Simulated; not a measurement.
## Stability checks on a candidate for PbS

The cell was reached from a generator's guess, though it ends in a space group that the Crystallography Open Database lists for this formula.

All numbers below come from an electronic-structure code, DFT PBE, scalar-relativistic, plane waves, PAW. The final run on the 2-atom cell used 420 eV, a Γ-centred 12×12×12 mesh, 0.02 eV smearing and no spin polarisation.

```
Pb S
1.0
     0.00000    3.00404    3.00404
     3.00404    0.00000    3.00404
     3.00404    3.00404    0.00000
Pb S
1 1
Direct
  0.50000 0.50000 0.50000
  0.00000 0.00000 0.00000
```

Energies over the elements count from the elements' standard structures at the same level, with no fitted energy shifts.

Question: These tests were run: energy against the elements; phonons at Γ; elastic tensor. What do they show?

Answer:

```json
{"test": "energy against the elements", "result": "−0.550 eV/atom"}
{"test": "phonons at Γ", "result": "lowest optical mode 42 cm⁻¹"}
{"test": "elastic tensor", "result": "least eigenvalue 20 GPa"}
```

It fails none of these tests. Whether a mixture of other phases lies lower isn't tested here. Phonons away from Γ weren't computed.

These runs have no spin–orbit coupling, which can matter for Pb. The reference form of S is held partly by dispersion forces, which this level lacks. The run for the phonons used a 12×12×12 k mesh. The run for the elastic tensor used a 12×12×12 k mesh.

Wall time of the runs, where recorded: PBE single point (12 atoms), 7.7 s; PBE cell relaxation (3 runs, 2 to 12 atoms), 16 s to 1.7 min each; PBE elastic-constant run (2 atoms), 98 s; PBE phonon run, 5 min. They ran on one thread of Arm Neoverse V1. Each time covers all that its run computed. The hosts were shared, and the program was a development build.
